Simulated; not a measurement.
Theory: DFT PBE, scalar-relativistic, plane waves, PAW. All cells share a 420 eV cutoff and Γ-centred k meshes spaced at most about 0.3 Å⁻¹ (about 0.25 or finer for metals, 2π included). No spin polarisation.

All energies are static (0 K, no zero-point motion).

Question: Order these relaxed structures of Al3BAs2 by energy, lowest first, with the energy over the lowest of them.
1.

```
CELL_PARAMETERS angstrom
4.36973 0.00000 0.00000
0.00000 4.36973 0.00000
0.00000 0.00000 5.86679
ATOMIC_POSITIONS crystal
Al 0.00000 0.00000 0.67943
Al 0.50000 0.00000 0.96781
Al 0.00000 0.50000 0.96781
B 0.50000 0.50000 0.89933
As 0.00000 0.00000 0.25472
As 0.50000 0.50000 0.28037
```

2.

```
CELL_PARAMETERS angstrom
4.17054 0.00000 0.00000
-2.08527 3.61180 0.00000
0.00000 0.00000 6.77842
ATOMIC_POSITIONS crystal
Al 0.00000 0.00000 0.00000
Al 0.33333 0.66667 0.50000
Al 0.33333 0.66667 0.00000
B 0.00000 0.00000 0.50000
As 0.66667 0.33333 0.74671
As 0.66667 0.33333 0.25329
```

3.

```
CELL_PARAMETERS angstrom
6.34673 0.00000 0.00000
-3.17337 5.49643 0.00000
0.00000 0.00000 3.60497
ATOMIC_POSITIONS crystal
Al 0.50000 0.00000 0.50000
Al 0.50000 0.50000 0.50000
Al 0.00000 0.50000 0.50000
B 0.00000 0.00000 0.00000
As 0.66667 0.33333 0.00000
As 0.33333 0.66667 0.00000
```

4.

```
CELL_PARAMETERS angstrom
3.87255 0.00000 0.00000
0.00000 3.87255 0.00000
0.00000 0.00000 9.51103
ATOMIC_POSITIONS crystal
Al 0.00000 0.50000 0.59275
Al 0.50000 0.00000 0.40725
Al 0.50000 0.50000 0.00000
B 0.00000 0.00000 0.50000
As 0.50000 0.50000 0.75597
As 0.50000 0.50000 0.24403
```

Answer: 1 (0 meV/atom), 4 (19 meV/atom), 2 (238 meV/atom), 3 (455 meV/atom). Forms: cell 1 P4mm; cell 4 P-4m2; cell 2 P-6m2; cell 3 P6/mmm. Counting As or B atoms around Al (for each partner element, those within 1.25 times its shortest distance or 1.15 times the sum of covalent radii, where it is the nearest in units of that sum or under 1.3; the shortest distance is added where it is long for a bond; a slash parts the counts of unlike sites): cell 1 has Al 1/6; cell 4 has Al 2/4; cell 2 has Al 6 from 3.0 Å/9; cell 3 has Al 4. All come from invented guesses. The lowest form computed isn't among them: it has space group P-3m1 (No. 164), 16.0 Å³/atom and lies 0.37 eV/atom below the best shown. Even the lowest of the cells shown lies +0.44 eV/atom against the elements.

For metals, differences of a few meV/atom aren't resolved. Cells relaxed within their symmetry can be saddle points. Some candidate types were left out of the draw beforehand, so a known form may be missing.
